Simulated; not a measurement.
Wurtzite KH (it has left that coordination), relaxed with r2SCAN: 4 runs in a PAW code, each a calculation of independent-particle optics. The symmetry is P6_3/mmc (No. 194, hexagonal); conventional cell a = 4.737 Å, c = 5.624 Å, 27.32 Å³ an atom. K is surrounded by 5 H at 2.74–2.81 Å; H is surrounded by 5 K at 2.74–2.81 Å. These are computed values for a spin-unpolarised cell that may be hypothetical; none is a measurement.

```
CELL_PARAMETERS angstrom
4.73721 0.00000 0.00000
-2.36860 4.10254 0.00000
0.00000 0.00000 5.62355
ATOMIC_POSITIONS crystal
K 0.33333 0.66667 0.93750
K 0.66667 0.33333 0.43750
H 0.33333 0.66667 0.43750
H 0.66667 0.33333 0.93750
```

On meshes this coarse, single peaks can be features of the mesh. No local fields, no excitons; the zone sum runs over the cells of the mesh, and ε∞ includes the bands left out of the spectrum. Up to four peaks are listed, those above 15 % of the tallest and inside the complete range; the four can differ from row to row. Rows marked drawn have settings drawn at random (some not listed).

| functional | k mesh | broadening (eV) | scissors (eV) | range (eV) | settings | direct gap on the mesh before scissors (eV) | ε∞ xx | ε∞ yy | ε∞ zz | complete up to (eV) | tallest peaks of mean ε₂ (eV) |
| --- | --- | --- | --- | --- | --- | --- | --- | --- | --- | --- | --- |
| PBE | 6×6×4 | 0.1 | 0.00 | 0–17 | chosen | 3.60 | 2.53 | 2.53 | 2.51 | 17.0 | 4.10 5.55 7.05 7.35 |
| r2SCAN | 6×6×4 | 0.1 | 0.00 | 0–17 | chosen | 3.86 | 2.38 | 2.38 | 2.34 | 17.0 | 4.35 7.05 7.60 7.90 |
| PBE | 6×6×4 | 0.1 | 0.98 (to HSE06) | 0–17 | chosen | 3.60 | 2.33 | 2.33 | 2.32 | 17.0 | 5.10 7.50 8.05 8.35 |
| LDA | 6×6×4 | 0.03 | 0.60 | 2–6 | drawn | 3.25 | 2.57 | 2.57 | 2.56 | 6.0 | 4.40 |

The fundamental gap is indirect (3.49 eV with PBE on 6×6×4); the table holds the direct one. The two differ by only 0.11 eV.

Time and hardware: 4 timed runs behind this (inputs of 4 atoms) took 25 to 42 s of wall time each, on 4 threads of Arm Neoverse N1. Launch command: `dft run input.yaml --threads 4 --pin off --max-ram 3686MiB --backend cpu --events-out ev --progress --plain --runs-dir out`. The hosts were shared with other jobs. The program was a development build.
